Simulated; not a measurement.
Input and command of a calculation (plane waves; scalar-relativistic PAW potentials unless the input names others):

```yaml
crystal:
  lattice:
    - [5.0659383695, 0.0, 0.0]
    - [0.0, 5.0659383695, 0.0]
    - [0.0, 0.0, 3.7806098243]
  atoms:
    - { symbol: V, position: [0.0, 0.0, 0.0], spin: 3.29 }
    - { symbol: Br, position: [0.0, 0.5, 0.5], spin: -0.18 }
    - { symbol: Br, position: [0.5, 0.0, 0.5], spin: -0.18 }
    - { symbol: Br, position: [0.5, 0.5, 0.0], spin: -0.18 }
basis:
  ecutwfc: 420
kpoints:
  mp_grid: { grid: [10, 10, 12] }
hamiltonian:
  xc: lda+u
scf:
  occupations: { method: gaussian, width: 0.1 }
  max_iter: 60
output:
  forces: true
  eigenvalues: true
  stress: true
magnetization:
  spin_polarized: true
```

```bash
dft run input.yaml --threads 1 --pin off --max-ram 2560MiB --backend cpu --events-out ev --progress --plain --runs-dir out
```

Q: Will this input run?

A: The program refuses it, because of an unknown functional (hamiltonian.xc: "pbe" → "lda+u"). With the sound run's settings it is accepted.

Abridged log:
```
Error: YAML parse error: error: line 16 column 7: hamiltonian.xc: unknown variant `lda+u`, expected one of `lda`, `lda-pw`, `pw92`, `pbe`, `pbesol`, `rpbe`, `revpbe`, `blyp`, `pbe0`, `revpbe0`, `b3lyp`, `b3lyp5`, `hse06`, `wpbeh`, `hiss`, `lc_wpbe`, `cam_b3lyp`, `hf`, `r2scan`, `r2scanh`, `r2scan0`, `r2scan50`
  --> <input>:16:7
   |
14 |   mp_grid: { grid: [10, 10, 12] }
15 | hamiltonian:
16 |   xc: lda+u
   |       ^ hamiltonian.xc: unknown variant `lda+u`, expected one of `lda`, `lda-pw`, `pw92`, `pbe`, `pbesol`, `rpbe`, `revpbe`, `blyp`, `pbe0`, `revpbe0`, `b3lyp`, `b3lyp5`, `hse06`, `wpbeh`, `hiss`, `lc_wpbe`, `cam_b3lyp`, `hf`, `r2scan`, `r2scanh`, `r2scan0`, `r2scan50`
17 | scf:
18 |   occupations: { method: gaussian, width: 0.1 }
   |
```